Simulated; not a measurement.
From the elastic tensor of CaBr$_{2}$ to moduli and sound speeds

The calculation used DFT PBE, scalar-relativistic, plane waves, PAW. Settings: 420 eV plane-wave cutoff, Γ-centred 4×4×4 mesh, fixed occupations. No spin polarisation.

Space group Fd-3m (No. 227), cubic, a = 12.108 Å. Around Ca lie 6 Br at 2.93 Å; around Br lie 3 Ca at 2.93 Å.

The structure comes from a generated guess, relaxed at this level; another structure or a mixture of phases may lie lower.

Relaxed-ion constants (GPa, on the Cartesian axes of the calculation):
C11 = 16.5, C12 = 7.2, C13 = 7.2, C22 = 16.5, C23 = 7.2, C33 = 16.5, C44 = 8.0, C55 = 8.0, C66 = 8.0 GPa; the others vanish.

Density 2.992 g/cm³; 12 atoms in 443.73 Å³.

```
Bulk modulus, Voigt / Reuss / Hill          : 10.3 / 10.3 / 10.3 GPa
Shear modulus, Voigt / Reuss / Hill         : 6.6 / 6.2 / 6.4 GPa
Young's modulus                             : 16 GPa
Poisson ratio                               : 0.241
Pugh ratio B/G                              : 1.60 (under 1.75, the rule of thumb for brittle)
Universal anisotropy index                  : 0.35
Longitudinal and transverse sound speeds    : 2508 and 1465 m/s
Debye temperature from the mean sound speed : 145 K
```

Cost: the PBE elastic-constant run behind this (12 atoms in its input) took 9 min (wall time) on one thread of Arm Neoverse V1, with a peak memory of 0.83 GiB. The command was `dft run input.yaml --threads 1 --pin off --max-ram 2560MiB --backend cpu --events-out ev --progress --plain --runs-dir out`. The host was shared with other jobs. The program was a development build.
